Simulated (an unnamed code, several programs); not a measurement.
An ordered 8-atom cell of Be4SO3 on the zincblende lattice (I-42m), relaxed with r2SCAN in the unnamed code (plane waves, PAW): it is tetragonal, I-42m (No. 121); a = 4.114 Å, c = 8.055 Å in the conventional setting, 8.52 Å³ an atom. O is surrounded by 4 Be at 1.72 Å; Be is surrounded by 3 O at 1.68–1.72 Å and 1 S at 1.98 Å; O is surrounded by 4 Be at 1.68 Å; S is surrounded by 4 Be at 1.98 Å. The cell was then scaled with its shape and fractional coordinates held, which makes it stiffer than a relaxed compression. (Calculated; spin-unpolarised; the phase may be known or hypothetical.)

```tsv
V (Å³/atom)	E (meV/atom)
8.009	18.78
8.265	4.50
8.521	0.00
9.032	15.30
```

**Question.** Pass a cubic E = c₀ + c₁u + c₂u² + c₃u³, with u = V − 8.457 Å³, through these points.

**Answer.** c₀ = 0.28, c₁ = -8.585, c₂ = 67.487, c₃ = -12.3759 (meV and Å³).

**Question.** Where is the minimum, and what bulk modulus follows?

**Answer.** dE/du = 0 at u = +0.065, so V₀ = 8.52 Å³. B = V₀ d²E/dV² = 8.52 × (2c₂ + 6c₃u) = 8.52 × 130.165 = 1109 meV/Å³, and 1 meV/Å³ is 0.16022 GPa: 178 GPa. A third-order Birch-Murnaghan fit to all five points gives 8.52 Å³ and 177 GPa.

**Question.** Predict the energy and the pressure at the withheld volume, 8.776 Å³.

**Answer.** With u = +0.319: E ≈ 4.01 meV and P = −dE/dV ≈ -4.92 GPa. The run gives 3.97 meV and, from its stress, -4.90 GPa.

Cost: 5 of the runs behind this (r2SCAN single point; inputs of 8 atoms) needed 11 to 15 s of wall time each (median 12 s), on 2 threads of Arm Neoverse V1. Launch command: `dft run input.yaml --threads 2 --pin off --max-ram 3686MiB --backend cpu --events-out ev --progress --plain --runs-dir out`. The hosts were shared, so the times are rough. The unnamed code was a development build.
